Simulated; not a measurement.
Computed with DFT PBE, scalar-relativistic, plane waves, PAW. Settings: cutoff 420 eV, Γ-centred meshes spaced at most about 0.3 Å⁻¹, and about 0.25 Å⁻¹ or finer for metals (2π included), Gaussian smearing. No spin polarisation.

These are static total energies at zero pressure.

Compare these two cells of Cu3SbP4, each relaxed at this level.

A.

```cif
data_structure
_symmetry_space_group_name_H-M 'P3m1'
_symmetry_Int_Tables_number 156
_cell_length_a 3.8505
_cell_length_b 3.8505
_cell_length_c 12.4573
_cell_angle_alpha 90.000
_cell_angle_beta 90.000
_cell_angle_gamma 120.000
_cell_volume 159.95
loop_
_atom_site_label
_atom_site_type_symbol
_atom_site_symmetry_multiplicity
_atom_site_Wyckoff_symbol
_atom_site_fract_x
_atom_site_fract_y
_atom_site_fract_z
_atom_site_occupancy
Cu1 Cu 1 a 0.00000 0.00000 0.20497 1
Cu2 Cu 1 b 0.33333 0.66667 0.06247 1
Cu3 Cu 1 b 0.33333 0.66667 0.44805 1
Sb1 Sb 1 a 0.00000 0.00000 0.74255 1
P1 P 1 a 0.00000 0.00000 0.02013 1
P2 P 1 a 0.00000 0.00000 0.39696 1
P3 P 1 b 0.33333 0.66667 0.62973 1
P4 P 1 b 0.33333 0.66667 0.25514 1
```

B.

```cif
data_structure
_symmetry_space_group_name_H-M 'Pmm2'
_symmetry_Int_Tables_number 25
_cell_length_a 3.8514
_cell_length_b 7.6903
_cell_length_c 5.2496
_cell_angle_alpha 90.000
_cell_angle_beta 90.000
_cell_angle_gamma 90.000
_cell_volume 155.48
loop_
_atom_site_label
_atom_site_type_symbol
_atom_site_symmetry_multiplicity
_atom_site_Wyckoff_symbol
_atom_site_fract_x
_atom_site_fract_y
_atom_site_fract_z
_atom_site_occupancy
Cu1 Cu 2 h 0.50000 0.24076 0.25058 1
Cu2 Cu 1 a 0.00000 0.00000 0.72429 1
Sb1 Sb 1 b 0.00000 0.50000 0.77499 1
P1 P 2 g 0.00000 0.21485 0.02297 1
P2 P 1 c 0.50000 0.00000 0.50257 1
P3 P 1 d 0.50000 0.50000 0.45106 1
```

Question: Which form is favoured at zero pressure, and by what margin per atom?

Answer: B is lower, by 34 meV/atom. A has space group P3m1 (No. 156), 20.0 Å³/atom and no gap on its mesh; B has space group Pmm2 (No. 25), 19.4 Å³/atom and no gap. Counting P atoms around Cu and Sb (those within 1.25 times the shortest such distance or 1.15 times the sum of covalent radii; a slash parts the counts of unlike sites), A has Cu 4/5, Sb 3 and B has Cu 4, Sb 4. Even the lower one lies +0.13 eV/atom against the reference forms of the elements (uncorrected), so neither is stable at this level. Both come from invented guesses. The lowest form computed isn't among them: it has space group P-43m (No. 215), 19.5 Å³/atom and lies 30 meV/atom below the best shown.

No dispersion correction is applied, so the spacing and binding between layers, chains or molecules are poorly described (P3m1), and this can change margins and order among such cells. Spin–orbit coupling, which can matter for Sb, is left out. Cells relaxed within their symmetry can be saddle points. Some structure types and database cells were kept out of the candidates from the start, so a known form may be missing.
